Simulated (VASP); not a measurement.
**Si49H20: single point with optB86b-vdW**

Si49H20, a slab with vacuum:

```
CELL_PARAMETERS angstrom
7.68059 7.68059 0.00000
-7.68059 7.68059 0.00000
0.00000 0.00000 23.42765
ATOMIC_POSITIONS crystal
Si 0.68503 0.31502 0.40992
Si 0.81409 0.68231 0.40984
Si 0.04946 0.95063 0.42851
Si 0.31771 0.18596 0.40983
Si 0.96312 0.54021 0.43840
Si 0.20571 0.79424 0.42740
Si 0.45980 0.03695 0.43833
Si 0.53899 0.46103 0.43994
Si 0.87429 0.39028 0.37740
Si 0.88320 0.87173 0.37559
Si 0.12829 0.11685 0.37558
Si 0.38790 0.37680 0.37802
Si 0.11311 0.63044 0.37709
Si 0.36959 0.88679 0.37711
Si 0.60975 0.12577 0.37737
Si 0.62324 0.61212 0.37802
Si 0.99833 0.25219 0.32401
Si 0.00234 0.74976 0.31203
Si 0.25027 0.99764 0.31205
Si 0.49837 0.25114 0.31246
Si 0.24878 0.50125 0.32521
Si 0.49880 0.75121 0.32519
Si 0.74785 0.00170 0.32401
Si 0.74891 0.50163 0.31247
Si 0.87271 0.12732 0.26451
Si 0.87597 0.62504 0.25681
Si 0.12368 0.87634 0.25564
Si 0.37496 0.12402 0.25682
Si 0.12631 0.37464 0.26464
Si 0.37304 0.62696 0.26516
Si 0.62539 0.87371 0.26464
Si 0.62261 0.37742 0.25659
Si 0.75033 0.24968 0.20257
Si 0.74827 0.75188 0.20257
Si 0.99564 0.00437 0.20250
Si 0.24813 0.25173 0.20257
Si 0.00295 0.49736 0.20281
Si 0.25144 0.74856 0.20229
Si 0.50264 0.99706 0.20281
Si 0.49544 0.50457 0.20270
Si 0.87500 0.37500 0.14551
Si 0.87500 0.87500 0.14551
Si 0.12500 0.12500 0.14551
Si 0.37500 0.37500 0.14551
Si 0.12500 0.62500 0.14551
Si 0.37500 0.87500 0.14551
Si 0.62500 0.12500 0.14551
Si 0.62500 0.62500 0.14551
Si 0.25500 0.74463 0.52237
H 0.95163 0.29837 0.10671
H 0.79837 0.45163 0.10671
H 0.95163 0.79837 0.10671
H 0.79837 0.95163 0.10671
H 0.20163 0.04837 0.10671
H 0.04837 0.20163 0.10671
H 0.45163 0.29837 0.10671
H 0.29837 0.45163 0.10671
H 0.20163 0.54837 0.10671
H 0.04837 0.70163 0.10671
H 0.45163 0.79837 0.10671
H 0.29837 0.95163 0.10671
H 0.70163 0.04837 0.10671
H 0.54837 0.20163 0.10671
H 0.70163 0.54837 0.10671
H 0.54837 0.70163 0.10671
H 0.38545 0.77999 0.53441
H 0.17262 0.81192 0.56286
H 0.23988 0.60929 0.53159
H 0.01245 0.98762 0.48781
```

The cell was built by a generator and needn't be a form met in nature.

* Program: VASP 6.6.1
* Task: single point
* Functional: optB86b-vdW
* Potentials or basis: VASP PAW PBE potentials, release 64 (Si, H)
* Cutoff: 400 eV
* k mesh: 1 × 1 × 1
* Occupations: gaussian, width 0.05 eV
* Spin: no spin polarisation
* Further INCAR settings: LREAL = Auto; ALGO = Fast; EDIFF = 1e-07; NBANDS = 148; ISYM = 0

```yaml
Largest_force: 0.380 eV/Å
Band_gap_on_the_k_mesh: 0.51 eV, direct
```

Forces in eV/Å, atoms in the order of the input:
```
Si  -0.049  0.000 -0.030
Si   0.077 -0.006 -0.046
Si  -0.001  0.000  0.047
Si   0.077  0.006 -0.046
Si  -0.039 -0.006  0.097
Si   0.024  0.000  0.060
Si  -0.040  0.007  0.095
Si   0.041  0.000  0.100
Si  -0.003 -0.030  0.054
Si  -0.016 -0.037  0.044
Si  -0.016  0.038  0.044
Si   0.008 -0.018  0.053
Si   0.014 -0.012  0.051
Si   0.014  0.012  0.051
Si  -0.003  0.030  0.054
Si   0.008  0.018  0.052
Si   0.016 -0.002  0.004
Si  -0.034 -0.042  0.035
Si  -0.034  0.043  0.036
Si   0.000 -0.010  0.099
Si  -0.002  0.001  0.003
Si  -0.002 -0.001  0.003
Si   0.016  0.002  0.004
Si   0.000  0.010  0.099
Si   0.008  0.000 -0.003
Si  -0.015  0.005 -0.017
Si   0.001  0.000 -0.024
Si  -0.015 -0.005 -0.017
Si  -0.004 -0.012 -0.004
Si   0.002  0.000 -0.017
Si  -0.004  0.012 -0.004
Si   0.003  0.000 -0.028
Si   0.015  0.000 -0.022
Si   0.003 -0.004 -0.027
Si   0.003  0.000 -0.009
Si   0.003  0.004 -0.027
Si   0.019  0.004 -0.024
Si   0.017  0.000 -0.023
Si   0.019 -0.004 -0.024
Si  -0.006  0.000 -0.019
Si   0.264  0.025 -0.089
Si  -0.352 -0.020 -0.139
Si  -0.353  0.021 -0.139
Si  -0.327 -0.003 -0.109
Si   0.300 -0.001 -0.145
Si   0.299  0.001 -0.144
Si   0.264 -0.024 -0.089
Si  -0.329  0.003 -0.110
Si   0.029  0.000  0.022
H   -0.318 -0.023 -0.025
H    0.299  0.023  0.052
H   -0.293  0.028  0.069
H    0.329 -0.025 -0.047
H   -0.293 -0.028  0.069
H    0.329  0.025 -0.047
H   -0.293  0.026  0.065
H    0.335 -0.030 -0.036
H   -0.332  0.008 -0.037
H    0.302 -0.016  0.048
H   -0.331 -0.008 -0.037
H    0.302  0.016  0.048
H   -0.318  0.023 -0.025
H    0.299 -0.023  0.052
H   -0.292 -0.026  0.066
H    0.335  0.030 -0.037
H    0.032  0.027  0.009
H   -0.010 -0.008  0.027
H    0.041 -0.024  0.002
H   -0.027  0.000  0.055
```

Levels at points of the mesh, in eV from the valence-band top:
| k point | band 104 | band 105 | band 106 | band 107 | band 108 | band 109 | band 110 | band 111 | band 112 | band 113 |
| --- | --- | --- | --- | --- | --- | --- | --- | --- | --- | --- |
| (0.00, 0.00, 0.00) | -0.48 | -0.37 | -0.28 | -0.14 | 0.00 | 0.51 | 1.12 | 1.23 | 1.27 | 1.30 |

Run time: 6.5 min on 8 MPI ranks on Intel(R) Xeon(R) 6975P-C (Granite Rapids), with other jobs on the host, peak memory 0.84 GiB a rank.

Caveat: the PAW data sets were made with another functional, which shifts forces and pressure a little.
